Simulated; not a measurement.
Elements on the sites of an ideal zinc blende lattice, at a guessed lattice constant:

```
CELL_PARAMETERS angstrom
2.38677 2.38677 4.77353
-2.38677 -2.38677 4.77353
7.16030 -4.77353 2.38677
ATOMIC_POSITIONS crystal
B 0.20000 0.00000 0.60000
B 0.60000 0.00000 0.80000
B 0.00000 0.00000 0.00000
B 0.40000 0.00000 0.20000
B 0.30000 0.50000 0.40000
B 0.80000 0.00000 0.40000
B 0.70000 0.50000 0.60000
B 0.50000 0.50000 0.00000
B 0.90000 0.50000 0.20000
Al 0.10000 0.50000 0.80000
As 0.57500 0.87500 0.60000
As 0.47500 0.37500 0.80000
As 0.97500 0.87500 0.80000
As 0.37500 0.87500 0.00000
As 0.77500 0.87500 0.20000
As 0.67500 0.37500 0.40000
As 0.17500 0.87500 0.40000
As 0.07500 0.37500 0.60000
As 0.87500 0.37500 0.00000
As 0.27500 0.37500 0.20000
```

Cell and atoms were relaxed without symmetry on coarser meshes and computed once more. Computed with DFT r2SCAN, scalar-relativistic, plane waves, PAW.

Settings: cutoff 500 eV, Γ-centred mesh 4×4×3 on the computed 20-atom cell, Gaussian smearing of 0.02 eV; no spin polarisation.

The relaxation ran on 3×3×2 (shifted) k points with a smearing of 0.1 eV, from sites shaken by 0.02 Å.

Problem. What does the relaxation give?

Solution. A volume of 14.55 Å³/atom and a gap on the mesh of 1.24 eV. It lies 0.07 eV/atom below the elements' standard states (static lattices, no corrections for gases). The atoms leave their sites by 0.11 Å (root mean square) and 0.25 Å at most, and the cell stretches by up to 0.2 % at fixed volume.

```xyz
20
Lattice="2.4421 2.4407 4.8738 -2.4407 -2.4413 4.8734 7.3343 -4.8920 2.4382" Properties=species:S:1:pos:R:3 pbc="T T T"
B     4.8386   -2.4083    2.4387
B     7.3346   -2.4569    4.9054
B     2.4903    2.3805    4.8746
B     0.0025   -2.4475    7.3027
B     2.3734   -2.3790    4.8573
B     2.4525   -2.4556    9.7400
B     4.8658   -2.4225    7.3066
B     0.0347   -0.0339    4.8687
B     2.5203   -0.0850    7.2937
Al    4.8929   -4.8978    4.8523
As    3.6709   -3.6708    8.5370
As    6.2116   -3.5798    6.2269
As    6.0170   -3.7752   11.1020
As   -1.2136   -1.2287    6.0993
As    1.2578   -1.2415    8.4980
As    3.6789   -1.2657    6.0552
As    1.2164   -3.6411    6.0615
As    3.5005   -3.5108    3.5711
As    1.3873    1.0424    6.0067
As    1.1914   -1.2204    3.6177
```

An odd mesh misses points on the zone edge, so a gap read on it can be too wide.

Cost: 2 runs of about 12 core-minutes in all (earlier runs that led there not counted), on Arm Neoverse V2 (shared hosts).